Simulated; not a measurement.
Rb2O (antifluorite): gap against strain (isotropic on every length)

Antifluorite Rb2O, relaxed with r2SCAN in a plane-wave code, then strained (isotropic on every length; changes of length per length, axes as in the cell below) with the atoms relaxed again within the symmetry that is left. Space group Fm-3m (No. 225), cubic; a = 6.749 Å in the conventional setting, 25.62 Å³ an atom. O is surrounded by 8 Rb at 2.92 Å; Rb is surrounded by 4 O at 2.92 Å. No spin polarisation and no zero-point or thermal motion.

```yaml
crystal:
  lattice:
    - [0.00000, 3.37467, 3.37467]
    - [3.37467, 0.00000, 3.37467]
    - [3.37467, 3.37467, 0.00000]
  atoms:
    - { symbol: O, position: [0.00000, 0.00000, 0.00000] }
    - { symbol: Rb, position: [0.25000, 0.25000, 0.25000] }
    - { symbol: Rb, position: [0.75000, 0.75000, 0.75000] }
```

Gaps are the least over each mesh (PBE 6×6×6, r2SCAN 6×6×6, HSE06 4×4×4 when unstrained) and the special points, which keep their unstrained names; stress is the change from the unstrained cell, compression positive.

| strain (%) | gap, PBE (eV) | gap, r2SCAN (eV) | gap, HSE06 (eV) | edges, HSE06 | mean stress, r2SCAN (GPa) | energy rise, r2SCAN (meV/atom) |
| --- | --- | --- | --- | --- | --- | --- |
| -1.58 | 1.644 | 1.981 | 2.864 | X → Γ | +1.49 | 5.3 |
| -0.34 | 1.520 | 1.855 | 2.720 | X → Γ | +0.29 | 0.2 |
| 0.0 | 1.487 | 1.821 | 2.681 | X → Γ | 0.00 | 0.0 |
| +3.77 | 1.154 | 1.485 | 2.289 | X → Γ | -2.39 | 25.1 |

Between zero and the nearest strains the slope of the HSE06 gap against strain is -0.113 eV per percent for negative and -0.104 for positive strain.

The meshes of the hybrids are coarse, so their gaps aren't converged to the digits shown.

Time and hardware: 15 timed runs behind this (inputs of 3 atoms) needed 0.57 to 43 s of wall time each (median 5 s), on 2 to 4 threads of Arm Neoverse N1 or Arm Neoverse V1 (where recorded). Of these: PBE single point (3 runs), 0.57 to 1.3 s each on 4 threads; PBE band structure, 3.2 s on 2 threads; PBE relaxation, 9.9 s on 2 threads; HSE06 single point (4 runs), 11 to 43 s each on 2 to 4 threads. The times give a sense of scale, and aren't a controlled comparison. Some hosts were shared, and the program was a development build.
